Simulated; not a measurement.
Computed with DFT PBE, scalar-relativistic, plane waves, PAW, and for the lanthanide a 4f-in-core norm-conserving potential. All cells share a 660 eV cutoff and Γ-centred k meshes spaced at most about 0.3 Å⁻¹ (about 0.25 or finer for metals, 2π included). No spin polarisation in the final relaxations.

All energies are static (0 K, no zero-point motion).

Two forms of Cs2NdSe were relaxed alike.

A.

```
CELL_PARAMETERS angstrom
4.01954 0.00000 0.00000
-2.00977 3.48103 0.00000
0.00000 0.00000 29.10358
ATOMIC_POSITIONS crystal
Cs 0.33333 0.66667 0.13998
Cs 0.66667 0.33333 0.63998
Cs 0.33333 0.66667 0.36002
Cs 0.66667 0.33333 0.86002
Nd 0.00000 0.00000 0.00000
Nd 0.00000 0.00000 0.50000
Se 0.33333 0.66667 0.25000
Se 0.66667 0.33333 0.75000
```

B.

```
CELL_PARAMETERS angstrom
5.77869 0.00000 0.00000
0.00000 5.77869 0.00000
0.00000 0.00000 16.42671
ATOMIC_POSITIONS crystal
Cs 0.50000 0.50000 0.00000
Cs 0.00000 0.00000 0.00000
Cs 0.00000 0.50000 0.27566
Cs 0.50000 0.00000 0.72434
Nd 0.00000 0.50000 0.53200
Nd 0.50000 0.00000 0.46800
Se 0.50000 0.50000 0.50000
Se 0.00000 0.00000 0.50000
```

**Question.** Which is lower in energy, and by how much?

**Answer.** B is lower, by 0.91 eV/atom. A has space group P6_3/mmc (No. 194), 50.9 Å³/atom and no gap on its mesh; B has space group P4/nmm (No. 129), 68.6 Å³/atom and no gap. Counting Cs or Nd atoms around Se (for each partner element, those within 1.25 times its shortest distance or 1.15 times the sum of covalent radii, where it is the nearest in units of that sum or under 1.3; a plus sign parts groups by distance over the sum of covalent radii), A has Se 2 and B has Se 4+4. The lower one is the more open, so pressure narrows the difference. In A, around Cs lie 1 Se at 3.20 Å, 6 Cs at 4.02 Å and 3 Nd at 4.69 Å; around Nd lie 6 Nd at 4.02 Å and 6 Cs at 4.69 Å; Se has 2 Cs at 3.20 Å and 6 Se at 4.02 Å. In B, Cs on a site of symmetry -4m2 has 4 Cs at 4.09 Å; Nd has 4 Se at 2.94 Å, 1 Cs at 4.21 Å and 4 Nd at 4.22 Å; around Se lie 4 Nd at 2.94 Å, 4 Se at 4.09 Å and 4 Cs at 4.68 Å; 1 more site not described. Both come from invented guesses.

Cells relaxed within their symmetry can be saddle points.

The lanthanide is trivalent by construction, without f bands, f moments or other valences.

Of two of the runs behind this (PBE cell relaxation; inputs of 8 atoms), the shorter took 16 min of wall time and the longer 27 min, on one thread of Intel Xeon at 2.5 GHz (Skylake/Cascade Lake). Launch command: `dft run input.yaml --threads 1 --pin off --max-ram 2560MiB --backend cpu --events-out ev --progress --plain --runs-dir out`. The hosts were shared, and the program was a development build.
